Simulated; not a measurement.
**A defect in a wire: Al wire along [111], 6 atoms a period, Mn in place of one Al**

What does the defect do to the conductance?

Calculated with an electronic-structure code; DFT PBE, plane waves, PAW; relaxation of a wire's period, in the first sound run; inputs show where later runs differ.

This is a report of a sequence of runs, with most program output left out.

### Step 1. The structure

The cell holds 6 atoms: 6 Al. Cell: a = 9.657 Å, b = 10.099 Å, c = 6.997 Å, α = 90.0°, β = 90.0°, γ = 90.0°. Vacuum lies along a and b. The structure's axis is c.

### Step 2. Relaxing the period

Band widths follow the bond lengths, so the wire is relaxed first. The atoms and the third cell vector are free; the box across stays fixed as vacuum. A Fermi-Dirac smearing is set since the result may be a metal. The pressure printed is a third of the stress's trace over the whole box, vacuum included; only the stress along the axis is relaxed.

File input.yaml:

```yaml
crystal:
  lattice:
    - [9.657, 0.0, 0.0]
    - [0.0, 10.099, 0.0]
    - [0.0, 0.0, 6.9974852626]
  atoms:
    - { symbol: Al, position: [0.352076214, 0.499982483, 0.0] }
    - { symbol: Al, position: [0.6478939, 0.499982483, 0.0] }
    - { symbol: Al, position: [0.499985057, 0.41832474, 0.333333333] }
    - { symbol: Al, position: [0.6478939, 0.663297969, 0.333333333] }
    - { symbol: Al, position: [0.499985057, 0.581640226, 0.666666667] }
    - { symbol: Al, position: [0.6478939, 0.336666997, 0.666666667] }
kpoints:
  mp_grid: { grid: [1, 1, 12] }
scf:
  occupations: { method: fermi_dirac, width: 0.05 }
hamiltonian:
  xc: pbe
relax:
  cell: { fix: [a, b, alpha, beta, gamma] }
  max_steps: 60
```

Started as:

```bash
> dft run input.yaml --threads 4 --pin off --max-ram 16384MiB --backend cpu --events-out ev --progress --plain --runs-dir out
```

The job ended after 51 s (4 threads of Arm Neoverse V1, shared host; peak memory 0.7 GiB; 3.1 min of CPU time).

Relaxation path (22 of 25):

| step | energy less that of the first step (eV) | largest force component (eV/Å) | pressure (GPa) | volume (Å³) |
| --- | --- | --- | --- | --- |
| 1 | 0.0000 | 0.3920 | -1.10 | 682.44 |
| 2 | -0.4959 | 0.1402 | -0.84 | 649.79 |
| 3 | -0.8891 | 0.1262 | -0.60 | 615.87 |
| 4 | -1.0578 | 0.3098 | 0.08 | 582.38 |
| 6 | -1.1079 | 0.0670 | -0.15 | 576.56 |
| 7 | -1.1430 | 0.1130 | -0.16 | 561.56 |
| 8 | -1.1984 | 0.1589 | -0.16 | 542.51 |
| 9 | -1.3022 | 0.3649 | -0.34 | 521.93 |
| 10 | -1.4376 | 0.6034 | -0.52 | 500.75 |
| 11 | -1.6761 | 0.6314 | -0.50 | 482.23 |
| 12 | -1.9042 | 0.7643 | -0.47 | 468.24 |
| 14 | -2.2808 | 0.5002 | -0.03 | 465.55 |
| 15 | -2.1771 | 1.4599 | 0.10 | 483.56 |
| 16 | -2.3568 | 0.3089 | -0.13 | 469.39 |
| 17 | -2.4025 | 0.1896 | -0.13 | 471.50 |
| 18 | -2.4297 | 0.1295 | -0.22 | 476.28 |
| 19 | -2.4489 | 0.1260 | -0.18 | 483.00 |
| 20 | -2.4468 | 0.0714 | -0.29 | 489.40 |
| 22 | -2.4534 | 0.0633 | -0.19 | 485.22 |
| 23 | -2.4537 | 0.0247 | -0.20 | 484.95 |
| 24 | -2.4540 | 0.0024 | -0.20 | 485.07 |
| 25* | -2.4521 | 0.0025 | -0.21 | 485.07 |

Relaxation steps marked * repeat the geometry before them on a plane-wave basis chosen anew for their cell, so energy and pressure can jump there. Other such steps can lie between the rows shown. Relaxation steps 5, 15, 20 were tried and not accepted.

The run keeps the 2 symmetry operations that it works with, so distortions that break them were not tested.

| cell as run | before | after | change |
| --- | --- | --- | --- |
| c (Å) | 6.997 | 4.974 | -28.9 % |

The atoms that moved most (Å, along periodic axes as changes of fractional coordinates times the final cell, across vacuum about the mean position):

| atom | dx | dy | dz | length |
| --- | --- | --- | --- | --- |
| Al4 | -0.953 | 0.025 | -0.713 | 1.190 |
| Al6 | -0.953 | -0.025 | 0.713 | 1.190 |
| Al2 | 0.974 | 0.000 | 0.000 | 0.974 |
| Al5 | 0.477 | 0.338 | 0.122 | 0.597 |
| Al3 | 0.477 | -0.338 | -0.122 | 0.597 |
| Al1 | -0.022 | 0.000 | 0.000 | 0.022 |

Final coordinates:

```xyz
6
Lattice="9.6570 0.0000 0.0000 0.0000 10.0990 0.0000 0.0000 0.0000 4.9737" Properties=species:S:1:pos:R:3
Al    3.3782    5.0493    0.0000
Al    7.2306    5.0493    0.0000
Al    5.3053    3.8870    1.5357
Al    5.3036    6.7241    0.9454
Al    5.3053    6.2116    3.4380
Al    5.3036    3.3745    4.0283
```

Numbers from this step:

| Property | Result |
| --- | --- |
| energy at zero smearing | -3219.4928 eV |
| cell length along the wire | 4.974 Å |

The cell's length comes to 4.974 Å with spin left out. That is -29 % against the start, more than a small adjustment. 2 contacts a cell pass between under 1.1 and over 1.27 times the sum of covalent radii, so the wire has rearranged from the shape that names it.

### Step 3. Bands of the perfect wire

This step: DFT PBE, plane waves, PAW; channels and complex bands of a perfect wire.

At the relaxed period the Bloch states of the perfect wire are found at each energy: those that move forward count the open channels, and those that decay describe how a disturbance dies away inside the wire itself. An energy step of 0.035 eV is under the 0.039 eV that the program asks for its thermal average at 300 K.

File input.yaml:

```yaml
crystal:
  lattice:
    - [9.657, 0.0, 0.0]
    - [0.0, 10.099, 0.0]
    - [0.0, 0.0, 4.9736978033]
  atoms:
    - { symbol: Al, position: [0.349823278, 0.499982483, 0.0] }
    - { symbol: Al, position: [0.748743884, 0.499982483, 0.0] }
    - { symbol: Al, position: [0.549378251, 0.384890835, 0.30877157] }
    - { symbol: Al, position: [0.549202182, 0.665821279, 0.190077721] }
    - { symbol: Al, position: [0.549378251, 0.615074131, 0.69122843] }
    - { symbol: Al, position: [0.549202182, 0.334143687, 0.809922279] }
kpoints:
  mp_grid: { grid: [1, 1, 17] }
scf:
  occupations: { method: fermi_dirac, width: 0.05 }
hamiltonian:
  xc: pbe
output:
  transmission:
    e_range: [-1.26, 1.26]
    de: 0.035
    kmesh: [1, 1]
    reduced_basis: true
    leads: [[0, 0]]
basis:
  ecutwfc: "350 eV"
```

Run time: 43 s. Hardware: 4 threads; peak memory 0.84 GiB; 2.4 min of CPU time.

Numbers from this step:

```yaml
energy_at_zero_smearing: -3219.4505 eV
channels_at_the_energy_nearest_the_fermi_level_one_spin: 3
conductance_of_the_lead_as_this_run_defines_it: 2.654 G₀
band_gap: 0 eV
```

The open channels of the lead, one spin by energy, zero at the Fermi level:

| energy (eV) | open channels of the lead, one spin |
| --- | --- |
| -1.190 | 1 |
| -1.085 | 3 |
| -1.015 | 2 |
| -0.910 | 2 |
| -0.805 | 2 |
| -0.700 | 3 |
| -0.595 | 3 |
| -0.490 | 5 |
| -0.385 | 5 |
| -0.315 | 5 |
| -0.210 | 4 |
| -0.105 | 3 |
| 0.000 | 3 |
| 0.105 | 3 |
| 0.210 | 3 |
| 0.315 | 3 |
| 0.385 | 3 |
| 0.490 | 3 |
| 0.595 | 3 |
| 0.700 | 3 |
| 0.805 | 1 |
| 0.910 | 1 |
| 1.015 | 1 |
| 1.085 | 1 |
| 1.190 | 0 |

The slowest values at each energy, most degenerate partners merged, listed up to 1.5 1/Å. The Im kz of the slowest decaying states by energy, zero at the Fermi level:

| energy (eV) | decay 1 (Å⁻¹) | decay 2 (Å⁻¹) | decay 3 (Å⁻¹) | decay 4 (Å⁻¹) |
| --- | --- | --- | --- | --- |
| -1.190 | 0.0105 | 0.0813 | 0.197 | 0.410 |
| -1.085 | 0.00449 | 0.364 | 0.959 | 0.959 |
| -1.015 | 0.0467 | 0.0640 | 0.330 | 0.948 |
| -0.910 | 0.0532 | 0.137 | 0.270 | 0.931 |
| -0.805 | 0.0519 | 0.181 | 0.189 | 0.913 |
| -0.700 | 0.0457 | 0.216 | 0.895 | 0.899 |
| -0.595 | 0.0321 | 0.245 | 0.877 | 0.882 |
| -0.490 | 0.270 | 0.858 | 0.865 | 1.03 |
| -0.385 | 0.291 | 0.838 | 0.847 | 1.01 |
| -0.315 | 0.303 | 0.825 | 0.835 | 1.00 |
| -0.210 | 0.0413 | 0.317 | 0.804 | 0.817 |
| -0.105 | 0.0387 | 0.0504 | 0.328 | 0.783 |
| 0.000 | 0.0679 | 0.115 | 0.337 | 0.761 |
| 0.105 | 0.0789 | 0.160 | 0.343 | 0.738 |
| 0.210 | 0.0861 | 0.188 | 0.347 | 0.714 |
| 0.315 | 0.0907 | 0.207 | 0.350 | 0.688 |
| 0.385 | 0.0925 | 0.216 | 0.351 | 0.671 |
| 0.490 | 0.0935 | 0.226 | 0.350 | 0.643 |
| 0.595 | 0.0927 | 0.232 | 0.349 | 0.614 |
| 0.700 | 0.0900 | 0.235 | 0.346 | 0.582 |
| 0.805 | 0.0350 | 0.0853 | 0.235 | 0.342 |
| 0.910 | 0.052 | 0.0782 | 0.233 | 0.336 |
| 1.015 | 0.0604 | 0.0679 | 0.229 | 0.330 |
| 1.085 | 0.0585 | 0.0631 | 0.225 | 0.325 |
| 1.190 | 0.0265 | 0.0361 | 0.0635 | 0.217 |

By hand: the program gives 2.1086 × 10^14 S/m² over the cell's cross-section of 97.53 Å² = 9.753 × 10^-19 m², so one cell conducts 2.056 × 10^-4 S. Divided by G0 = 2e²/h = 7.748 × 10^-5 S this is 2.65 G0, a resistance of 4.86 kΩ.

At the computed energy nearest the Fermi level there are 3 channels a spin, and the thermal average gives 2.65 G₀.

### Step 4. Relaxation of the scattering region

This step: DFT PBE, plane waves, PAW; relaxation of a junction in a wire, ends held.

System of this step: Al wire along [111], 6 atoms a period, Mn in place of one Al. The cell holds 24 atoms: 23 Al and 1 Mn. Cell: a = 9.657 Å, b = 10.099 Å, c = 19.895 Å, α = 90.0°, β = 90.0°, γ = 90.0°. Regions: held atoms, 12 atoms (12 Al); free atoms, 12 atoms (11 Al and 1 Mn). Vacuum lies along a and b. The structure's axis is c.

12 atoms at the defect are free to relax, while 12 stay where the perfect wire has them, so that the ends still repeat as a lead. The cutoff is set under the files' recommended one to save time.

File input.yaml:

```yaml
crystal:
  lattice:
    - [9.657, 0.0, 0.0]
    - [0.0, 10.099, 0.0]
    - [0.0, 0.0, 19.8947912133]
  atoms:
    - { symbol: Al, position: [0.349823278, 0.499982483, 0.0] }
    - { symbol: Al, position: [0.748743884, 0.499982483, 0.0] }
    - { symbol: Al, position: [0.549378251, 0.384890835, 0.077192893] }
    - { symbol: Al, position: [0.549202182, 0.665821279, 0.04751943] }
    - { symbol: Al, position: [0.549378251, 0.615074131, 0.172807107] }
    - { symbol: Al, position: [0.549202182, 0.334143687, 0.20248057] }
    - { symbol: Al, position: [0.349823278, 0.499982483, 0.25] }
    - { symbol: Al, position: [0.748743884, 0.499982483, 0.25] }
    - { symbol: Al, position: [0.549378251, 0.384890835, 0.327192893] }
    - { symbol: Al, position: [0.549202182, 0.665821279, 0.29751943] }
    - { symbol: Al, position: [0.549378251, 0.615074131, 0.422807107] }
    - { symbol: Mn, position: [0.549202182, 0.334143687, 0.45248057], spin: 4.0 }
    - { symbol: Al, position: [0.349823278, 0.499982483, 0.5] }
    - { symbol: Al, position: [0.748743884, 0.499982483, 0.5] }
    - { symbol: Al, position: [0.549378251, 0.384890835, 0.577192893] }
    - { symbol: Al, position: [0.549202182, 0.665821279, 0.54751943] }
    - { symbol: Al, position: [0.549378251, 0.615074131, 0.672807107] }
    - { symbol: Al, position: [0.549202182, 0.334143687, 0.70248057] }
    - { symbol: Al, position: [0.349823278, 0.499982483, 0.75] }
    - { symbol: Al, position: [0.748743884, 0.499982483, 0.75] }
    - { symbol: Al, position: [0.549378251, 0.384890835, 0.827192893] }
    - { symbol: Al, position: [0.549202182, 0.665821279, 0.79751943] }
    - { symbol: Al, position: [0.549378251, 0.615074131, 0.922807107] }
    - { symbol: Al, position: [0.549202182, 0.334143687, 0.95248057] }
magnetization:
  spin_polarized: true
kpoints:
  mp_grid: { grid: [1, 1, 2] }
scf:
  occupations: { method: fermi_dirac, width: 0.1 }
hamiltonian:
  xc: pbe
relax:
  constraints: [{ sites: [0, 1, 2, 3, 4, 5, 18, 19, 20, 21, 22, 23] }]
  f_tol: 0.06
  max_steps: 35
basis:
  ecutwfc: "350 eV"
```

Wall time 72 s (4 threads); peak memory 2.3 GiB; 4.5 min of CPU time.

The steps of the relaxation:

| step | energy less that of the first step (eV) | largest force component (eV/Å) |
| --- | --- | --- |
| 1 | 0.0000 | 0.3208 |
| 2 | -0.0671 | 0.1751 |
| 3 | -0.0870 | 0.0955 |
| 4 | -0.0927 | 0.0749 |
| 5 | -0.0970 | 0.0188 |
| 6 | -0.0969 | 0.0187 |
| 7 | -0.0970 | 0.0188 |

Relaxation step 6 was tried and not accepted.

The atoms that moved most (Å):

| atom | dx | dy | dz | length |
| --- | --- | --- | --- | --- |
| Al11 | -0.002 | -0.224 | -0.075 | 0.236 |
| Al16 | -0.001 | 0.156 | -0.038 | 0.161 |
| Al13 | 0.036 | 0.018 | 0.117 | 0.123 |
| Al14 | -0.036 | 0.020 | 0.116 | 0.123 |
| Mn12 | 0.001 | 0.073 | 0.080 | 0.109 |
| Al15 | 0.000 | 0.018 | 0.102 | 0.104 |
| Al18 | 0.000 | -0.077 | 0.050 | 0.092 |
| Al9 | 0.000 | -0.069 | 0.031 | 0.076 |

Numbers from this step:

| Item | Value |
| --- | --- |
| energy at zero smearing | -16238.1480 eV |
| total moment | 3.817 μB |
| absolute moment | 5.219 μB |

Site moment by atom:

| atom | site moment (μB) |
| --- | --- |
| Al1 | 0.00 |
| Al2 | 0.00 |
| Al3 | 0.00 |
| Al4 | 0.00 |
| Al5 | 0.01 |
| Al6 | 0.00 |
| Al7 | 0.01 |
| Al8 | 0.01 |
| Al9 | -0.02 |
| Al10 | 0.00 |
| Al11 | -0.02 |
| Mn12 | 3.59 |
| Al13 | -0.03 |
| Al14 | -0.03 |
| Al15 | -0.01 |
| Al16 | -0.03 |
| Al17 | 0.00 |
| Al18 | 0.00 |
| Al19 | 0.00 |
| Al20 | 0.00 |
| Al21 | 0.01 |
| Al22 | 0.00 |
| Al23 | 0.01 |
| Al24 | 0.00 |

The largest force component on a free atom ends at 0.019 eV/Å, under the limit of 0.06. Mn ends nearest to Al at 2.54 Å, Al at 2.57 Å, Al at 2.65 Å, Al at 2.68 Å and Al at 2.68 Å; its sphere holds +3.59 μB.

(Continued in part 2 of 2.)

[Logs are printed without paths, hosts, clocks, repeated set-up lines and the standing remarks that a program may print on its own settings, such as how far it seeks lower states.]

[Hosts, paths, dates, database ids (printed as entryN), source tags and the programs' standing remarks are cut or masked in the printed files.]
